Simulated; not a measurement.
Single point with r2SCAN, no spin polarisation. Cutoff 500 eV, PAW datasets, 6×10×3 Γ-centred k mesh, fermi-dirac filling (width 0.1 eV).

Computed maps in the lattice plane spanned by a (left to right, 5.92 Å, 18 points from zero) and b (bottom to top, 3.30 Å, 10 points from zero), 90° apart, at height 0.985 along c. The fields are smooth PAW ones with compensation charges, not the true ones near nuclei.

Valence density. Digits on a logarithmic scale: 0 up to 0.03 e/Å³, each further digit a factor of 1.6, 9 from 1.3 e/Å³ up:
```
555555579999976555
655544569999876777
865444456777678999
975444455556679999
985444445555679999
975444455556679999
865444456777678999
655544569999876777
555555579999976555
555555589999976555
```

Question: The cell is In₂W. Which atoms lie within 0.2 Å of this plane, and where (fractions of a and b)?

Answer: W at (0.54, 0.00), W at (0.90, 0.50). The whole cell:
```
W In
1.0
     5.92441    0.00000    0.00000
     0.00000    3.29700    0.00000
     0.00000    0.00000   13.26909
W In
4 8
Direct
  0.54140 0.00000 0.98510
  0.45860 0.50000 0.48510
  0.90050 0.50000 0.00000
  0.09950 0.00000 0.50000
  0.29410 0.50000 0.09650
  0.70590 0.00000 0.59650
  0.35590 0.00000 0.34490
  0.64410 0.50000 0.84490
  0.85170 0.50000 0.38930
  0.14830 0.00000 0.88930
  0.80020 0.00000 0.14000
  0.19980 0.50000 0.64000
```

Origin: a known structure type with other elements, at an estimated volume, so it need not be a known compound. Caveats: atoms or cell far from equilibrium.

Timing: the run behind this (12 atoms in its input) took 11 min of wall time on one thread (processor not recorded). The program was a development build.
